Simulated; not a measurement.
The cell is a 15-atom cell of Y2Lu4O9 built on the B-type structure (relaxed group Cm); cell and atoms were relaxed with r2SCAN. The symmetry is Cm (No. 8, monoclinic); a = 13.810 Å, b = 3.422 Å, c = 8.470 Å, β = 100.2° in the conventional setting, 13.13 Å³ an atom. Around Y lie 7 O at 2.22–2.49 Å; around Lu lie 7 O at 2.20–2.57 Å; around Y lie 6 O at 2.19–2.43 Å; around Lu lie 7 O at 2.19–2.71 Å; around Lu lie 7 O at 2.19–2.69 Å; around Lu lie 6 O at 2.14–2.41 Å; around O lie 3 Lu at 2.20–2.37 Å and 2 Y at 2.43 Å; around O lie 4 Lu at 2.14–2.21 Å (further sites aren't listed).

The questions ask for values computed with an electronic-structure code on this geometry. Non-magnetic throughout. Whether this structure exists isn't addressed.

(1) What gap does PBE give, and where are the band edges?

(2) Estimate the gap with PBE+SOC on 8×8×4.

(3) How does the gap change from PBE to PBE0 (4×4×2)?

(4) Order these levels by the gap that they give, smallest first.
A. PBE0
B. PBE
C. r2SCAN
D. HSE06

(5) How strongly does the crystal screen a field with clamped ions (r2SCAN)?

Answers

(1) PBE gives an indirect gap of 3.97 eV, from Γ to Y₂; the least direct gap is 4.13 eV at Γ.

(2) PBE+SOC gives an indirect gap of 3.89 eV, from Γ to Y₂; the least direct gap is 4.05 eV at Γ. The gap differs by -0.08 eV from PBE's.

(3) PBE0 gives an indirect gap of 6.39 eV, from Γ to Y₂; the least direct gap is 6.54 eV at Γ. The gap differs by +2.42 eV from PBE's.

(4) B (3.97 eV), C (4.46 eV), D (5.64 eV), A (6.39 eV).

(5) The electronic dielectric tensor ε∞ is a tensor with principal values 4.00, 4.16, 4.17. Born charges, averaged over directions: Y +3.74 to +3.80, Lu +3.63 to +3.71, O -2.50 to -2.42 e. The program notes that the ground state's band table doesn't vouch for all the bands that the response reads.

Only the levels marked +SOC include spin-orbit coupling.

The meshes of the hybrids are coarse, so their gaps aren't converged to the digits shown.

Cost: 8 timed runs behind this (inputs of 15 atoms) needed 18 s to 5.8 min of wall time each (median 86 s), on one NVIDIA H100 GPU, with 2 threads of AMD EPYC 7R13 (Zen 3). Among them: PBE band structure, 18 s; r2SCAN single point, 22 s; r2SCAN relaxation, 69 s; PBE relaxation, 1.7 min; PBE0 single point, 2 min; HSE06 single point, 2.1 min. The times give a sense of scale, and aren't a controlled comparison. The hosts were shared, so the times are rough. The program was a development build.
